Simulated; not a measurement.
# BeTe4 polymorphs, one row open

The calculation used DFT PBE, scalar-relativistic, plane waves, PAW. Settings: cutoff 420 eV, Γ-centred meshes spaced at most about 0.3 Å⁻¹, and about 0.25 Å⁻¹ or finer for metals (2π included), Gaussian smearing. No spin polarisation.

All energies are static (0 K, no zero-point motion). Rows are sorted by volume; energies count from the lowest form computed. Coordination counts Te atoms around Be (those within 1.25 times the shortest such distance or 1.15 times the sum of covalent radii; a plus sign parts nearer from farther groups).

| row | form | source | atoms | coordination | V (Å³/atom) | gap on mesh (eV) | ΔE (meV/atom) |
| --- | --- | --- | --- | --- | --- | --- | --- |
| 1 | C2/m | invented | 5 | Be 6 | 28.2 | 0 | 144 |
| 2 | I-43m | invented | 5 | Be 4 | 29.0 | 0 | 255 |
| 3 | C2 | invented | 5 | Be 4 | 30.1 | 0 | ? |
| 4 | R3m | invented | 5 | Be 4 | 30.6 | 0.36 | 0 |
| 5 | P-1 | invented | 5 | Be 2+4 | 35.0 | 0 | 145 |
| 6 | R3 | invented | 5 | Be 3 | 42.5 | 0.58 | 133 |

The cell of row 3:

```cif
data_structure
_symmetry_space_group_name_H-M 'C2'
_symmetry_Int_Tables_number 5
_cell_length_a 6.6710
_cell_length_b 5.1557
_cell_length_c 9.0392
_cell_angle_alpha 90.000
_cell_angle_beta 104.448
_cell_angle_gamma 90.000
_cell_volume 301.06
loop_
_atom_site_label
_atom_site_type_symbol
_atom_site_symmetry_multiplicity
_atom_site_Wyckoff_symbol
_atom_site_fract_x
_atom_site_fract_y
_atom_site_fract_z
_atom_site_occupancy
Be1 Be 2 a 0.00000 0.02676 0.00000 1
Te1 Te 4 c 0.73286 0.72092 0.85150 1
Te2 Te 4 c 0.18819 0.60770 0.60339 1
```

Problem. Estimate the missing energy, and say where the row ranks.

Solution. 67 meV/atom, which puts it above row 4 and below row 6. Counting Te atoms around Be, row 3 and the lowest form (row 4) both have Be 4. Row 3 holds Te–Te units of three or more atoms (shortest 2.73 Å); the lowest form (row 4) holds Te–Te nets (shortest 3.03 Å).

An observed structure of this formula, if there is one, may be missing.

Weakly bound directions are ill-defined at this level, which has no dispersion term (R3m, R3, C2/m), and this can change margins and order among such cells. These runs have no spin–orbit coupling, which can matter for Te. Kohn–Sham gaps at this level usually fall short of measured ones. The missing spin–orbit coupling can work the other way here. Cells relaxed within their symmetry can be saddle points. Some types were kept out of the candidates beforehand, so the set may lack a known form.
